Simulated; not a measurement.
These are results of DFT PBE, scalar-relativistic, plane waves, PAW, and for the lanthanide a 4f-in-core norm-conserving potential, not measurements. Cutoff 690 eV, Γ-centred meshes of about 0.25 Å⁻¹ or finer for metals and 0.3 Å⁻¹ for insulators (2π included), Gaussian smearing. No spin polarisation.

These are static total energies at zero pressure.

Two forms of TbZn were relaxed alike.

A.

```
Tb Zn
1.0
     3.51915    0.00000    0.00000
    -1.75957    3.04767    0.00000
     0.00000    0.00000    4.61584
Tb Zn
1 1
Direct
  0.00000 0.00000 0.00000
  0.33333 0.66667 0.50000
```

B.

```
Tb Zn
1.0
     1.81409    1.04737    4.43348
    -1.81409    1.04737    4.43348
     0.00000   -2.09473    4.43348
Tb Zn
1 1
Direct
  0.50000 0.50000 0.50000
  0.00000 0.00000 0.00000
```

Problem. Which would you expect to be lower, and how large is the difference?

Solution. B is lower, by 71 meV/atom. A has space group P-6m2 (No. 187), 24.8 Å³/atom and no gap on its mesh; B has the CuPt (L1_1) type, space group R-3m (No. 166), 25.3 Å³/atom and no gap. Counting all near atoms (those within 1.25 times the shortest distance at each site; a plus sign parts nearer from farther groups), A and B both have Tb 6+6, Zn 6+6. Both come from trial cells of a structure search, whose lowest cell (caesium chloride type, Pm-3m, 22.8 Å³/atom) lies 220 meV/atom below the lower of the two. The part of the Crystallography Open Database at hand lists TbZn in space group No. 221, which no cell shown has.

Cells relaxed within their symmetry can be saddle points. Some structure types and database cells were kept out of the candidates from the start, so a known form may be missing.

The lanthanide is trivalent by construction, without f bands, f moments or other valences.

Cost: 3 of the runs behind this (PBE cell relaxation; inputs of 2 atoms) took 86 s to 3.7 min of wall time each, on one thread of Intel Xeon at 2.5 GHz (Skylake/Cascade Lake). Launch command: `dft run input.yaml --threads 1 --pin off --max-ram 2816MiB --backend cpu --events-out ev --progress --plain --runs-dir out`. The hosts were shared, so the times are rough. The program was a development build.
